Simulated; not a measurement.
Method: DFT PBE, scalar-relativistic, plane waves, PAW. Settings: cutoff 420 eV, Γ-centred meshes spaced at most about 0.3 Å⁻¹, and about 0.25 Å⁻¹ or finer for metals (2π included), Gaussian smearing. No spin polarisation in the final relaxations.

Temperature and zero-point effects are left out. All come from trial cells, and lower structures may exist.

Problem. These unrelaxed guesses for PdPtSe2 are each relaxed within their symmetry. Order them by the energy at which they end, lowest first.
A.

```xyz
4
Lattice="3.8285 0.0000 0.0000 0.0000 3.8285 0.0000 0.0000 0.0000 5.4042" Properties=species:S:1:pos:R:3 pbc="T T T"
Pd    0.0000    0.0000    0.0000
Pt    1.9142    1.9142    2.7021
Se    0.0000    0.0000    2.7021
Se    1.9142    1.9142    0.0000
```

B.

```xyz
8
Lattice="-3.7606 3.7606 2.9966 3.7606 -3.7606 2.9966 3.7606 3.7606 -2.9966" Properties=species:S:1:pos:R:3 pbc="T T T"
Pd    0.0000    0.0000    1.4983
Pd    0.0000    0.0000    4.4950
Pt    0.0000    3.7606    1.4983
Pt    3.7606    0.0000    1.4983
Se    1.1808    4.9415    0.0000
Se    2.5798    1.1808    0.0000
Se    2.5798   -1.1808    2.9966
Se    1.1808    2.5798    2.9966
```

C.

```xyz
4
Lattice="4.5823 0.0000 0.0000 0.0000 4.5823 0.0000 0.0000 0.0000 3.9505" Properties=species:S:1:pos:R:3 pbc="T T T"
Pd    2.2911    2.2911    1.9752
Pt    0.0000    0.0000    0.0000
Se    2.2911    0.0000    0.0000
Se    0.0000    2.2911    0.0000
```

D.

```xyz
4
Lattice="4.7028 0.0000 0.0000 -2.3514 4.0727 0.0000 0.0000 0.0000 4.5402" Properties=species:S:1:pos:R:3 pbc="T T T"
Pd    0.0000    0.0000    2.2701
Pt    0.0000    0.0000    0.0000
Se    0.0000    2.7151    3.5676
Se    2.3514    1.3576    0.9726
```

Solution. D (ends in P-3m1, 0 meV/atom), A (ends in P4/mmm, 77 meV/atom), C (ends in P4/mmm, 223 meV/atom), B (ends in I4/mcm, 252 meV/atom).

These runs have no spin–orbit coupling, which can matter for Pt. A magnetic state wasn't ruled out in cells without spin, among them P-3m1. Cells relaxed within their symmetry can be saddle points. Some candidate types were left out of the draw beforehand, so a known form may be missing.

Timing: 4 of the runs behind this (PBE cell relaxation; inputs of 4 to 8 atoms) needed 2 to 11 min of wall time each, on one thread of Arm Neoverse V2. Launch command: `dft run input.yaml --threads 1 --pin off --max-ram 2560MiB --backend cpu --events-out ev --progress --plain --runs-dir out`. The hosts were shared, so the times are rough. The program was a development build.
